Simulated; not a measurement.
# Cost of a DFT run on LuPO4

```yaml
crystal:
  lattice:
    - [-3.39755, 3.39755, 2.9809]
    - [3.39755, -3.39755, 2.9809]
    - [3.39755, 3.39755, -2.9809]
  atoms:
    - { symbol: Lu, position: [0.75, 0.25, 0.5] }
    - { symbol: Lu, position: [0.0, 0.0, 0.0] }
    - { symbol: P, position: [0.5, 0.5, 0.0] }
    - { symbol: P, position: [0.25, 0.75, 0.5] }
    - { symbol: O, position: [0.5146470476, 0.3370935986, 0.177553449] }
    - { symbol: O, position: [0.0870935986, 0.4095401496, 0.322446551] }
    - { symbol: O, position: [0.1595401496, 0.3370935986, 0.822446551] }
    - { symbol: O, position: [0.0870935986, 0.7646470476, 0.677553449] }
    - { symbol: O, position: [0.2353529524, 0.9129064014, 0.322446551] }
    - { symbol: O, position: [0.6629064014, 0.4853529524, 0.822446551] }
    - { symbol: O, position: [0.5904598504, 0.9129064014, 0.677553449] }
    - { symbol: O, position: [0.6629064014, 0.8404598504, 0.177553449] }
kpoints:
  mp_grid: { grid: [5, 5, 5] }
scf:
  occupations: { method: fermi_dirac, width: 0.02 }
hamiltonian:
  xc: pbe
  pseudopotentials: { kind: paw_fr }
output:
  forces: true
  stress: true
  populations: true
  efg:
    quadrupole_moments_barn: { Lu: 3.49, O: -0.02558 }
    contact_densities: true
magnetization:
  noncollinear: true
  spin_orbit: true
```

```sh
dft run input.yaml --threads 1 --pin off --max-ram 2560MiB --backend cpu --events-out ev --progress --plain --runs-dir out
```

It runs on 1 thread of Arm Neoverse V1 (aarch64; 8 cores open to the job, memory cap 2.5 GiB, no GPU), a shared host with a load of 0.4 a core.

Q: How much time and memory should be set aside?

A: About 2.8 min of wall time (2.8 min of CPU time) and 1.2 GiB. The run holds 108 valence electrons in 132 bands, about 2725 plane waves a k-point and 18 irreducible k-points, and took 11 SCF iterations. Times on a shared host vary by tens of per cent.
